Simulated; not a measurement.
An input:

```yaml
crystal:
  lattice:
    - [-1.662999523, 1.662999523, 1.662999523]
    - [1.662999523, -1.662999523, 1.662999523]
    - [1.662999523, 1.662999523, -1.662999523]
  atoms:
    - { symbol: Au, position: [0.0, 0.0, 0.0] }
hamiltonian:
  xc: revpbe
  pseudopotentials:
    kind: paw
    paw:
      Au: "pseudopotentials/Au.paw"
basis:
  ecutwfc: 420
  fft_grid_basis: typed
kpoints:
  mp_grid: { grid: [22, 22, 22], shift: [0, 0, 0] }
magnetization:
  spin_polarized: false
scf:
  occupations: { method: fermi_dirac, width: 0.1 }
```

Terminal output

```
Engine: dft, aarch64-unknown-linux-gnu
Pseudopotentials: kind: paw
Pseudopotential: Au, paw, valence charge 19, recommended cutoff 420 eV (normal) 
Functional definition: revPBE
  parameter kappa = 1.245
  parameter beta = 0.06672455060314922
  exchange = pbe_x(kappa = kappa, mu = beta*pi^2/3)
  correlation = pbe_c(beta = beta)
Crystal: 1 atoms, lattice volume = 18.397 Å³
Basis set: ecut = 420 eV, 369 PW (Γ)
Bands: 14, of which v1, the nominal top of the filled ones, is band 10 counted from 1 (9 counted from 0)
Symmetry: 48 space group operations
Space group: Im-3m (ITA 229), of the structure as read, at distance tolerance 2.6e-5 Å
k-points: 328 of 10648
Non-local potential: Au, projectors of the file, l = 0: 3, l = 1: 2, l = 2: 2, l = 3: 1
PAW form: soft (Blöchl's): semilocal exchange-correlation on the pseudo side does not see the compensation charge
PAW frozen core: Au, regenerated for the run's functional, and the local potential with it (the file was generated under x = pbe(κ = 0.804, μ = 0.2195149727645171), c = pbe(β = 0.06672455060314922))
PAW one-centre angular grid: Au, 590 points (default); XC on 64 Gauss nodes
Initial density: superposition of atomic densities (neutral atoms: chi_scale 0, normalization atom), corrected by the library's trained network
Initial wavefunctions: pseudopotential atomic-orbital guess
Functional: x = revpbe(κ = 1.245, μ = 0.2195149727645171), c = pbe(β = 0.06672455060314922)
SCF iter   1: F=—  HF=-13159.389414 eV  |F-HF|=—  |Δ(HF+E_count)|=         —  Δρ=3.04e-3  dr2=1.42e-3  ethr=1.77e-3  ⟨swp⟩=4.6  Hψ=22952  notcnv=0
SCF iter   2: F=—  HF=-13159.389474 eV  |F-HF|=—  |Δ(HF+E_count)|=   5.98e-5  Δρ=1.37e-3  dr2=2.27e-4  ethr=7.49e-6  ⟨swp⟩=2.1  Hψ=8926  notcnv=0
SCF iter   3: F=—  HF=-13159.389507 eV  |F-HF|=—  |Δ(HF+E_count)|=   3.28e-5  Δρ=3.57e-4  dr2=8.67e-6  ethr=1.19e-6  ⟨swp⟩=2.2  Hψ=6170  notcnv=0
SCF iter   4: F=—  HF=-13159.389513 eV  |F-HF|=—  |Δ(HF+E_count)|=   5.89e-6  Δρ=4.93e-5  dr2=2.09e-7  ethr=4.56e-8  ⟨swp⟩=2.0  Hψ=7298  notcnv=0
iter 5 did not close the SCF: its close was put off for the readings that it lacked (scf_convergence_deferred on its scf_iter line)
SCF iter   5: F=-13159.389513 eV  HF=-13159.389513 eV  |F-HF|=5.88e-9  |Δ(HF+E_count)|=   1.05e-7  Δρ=1.15e-5  dr2=2.40e-8  ethr=1.10e-9  ⟨swp⟩=2.3  Hψ=7108  notcnv=0
SCF iter   6: F=-13159.389513 eV  HF=-13159.389513 eV  |F-HF|=4.24e-10  |Δ(HF+E_count)|=   2.84e-9  Δρ=1.86e-6  dr2=2.86e-10  ethr=1.26e-10  ⟨swp⟩=1.0  Hψ=12113  notcnv=0
SCF 1 converged in 6 iterations: F = -13159.389513 eV  dr2 = 2.86e-10
SCF converged after 6 iterations
Free energy (F): -13159.389513 eV
Harris-Foulkes:  -13159.389513 eV  (|F-HF|=4.24e-10)
Internal energy: -13159.380049 eV  (E = F + TS)
E sigma→0 (E₀):  -13159.384781 eV
Entropy (-TS):   -0.009464 eV (-9.464 meV/atom)
Fermi energy:    18.715245 eV
--- Per-component energies (eV) ---
  E_band       = -238.275582
  E_kinetic    = 603.962124
  E_local      = -1817.149171  (includes V_loc(G=0)·N_el)
  E_nonlocal   = 73.902371
  E_hartree    = 768.354035
  E_xc         = -227.700008
  E_vxc        = -274.484402  (∫ρ·V_xc dr)
  E_paw        = -9716.800465  (= ΣΔE_a)
  E_vpaw       = -361.216070  (= ΣTr[D̂ρ^β])
  E_aug_tail   = 0.001481  (compensation charges beyond the density's cutoff)
  E_ewald      = -2843.916241
  E_core_change = -0.034176  (= ΣΔE_core)
  E_smearing   = -0.009464  (= −TS)
  E_closure    = 0.000000  (closes the sum)
  Σ components = -13159.389513   (vs F -13159.389513, Δ=0.00e0)
```

The run behind this took 1.9 s of wall time on 2 threads of Arm Neoverse V1. The host was shared, so the time is rough. The program was a development build.
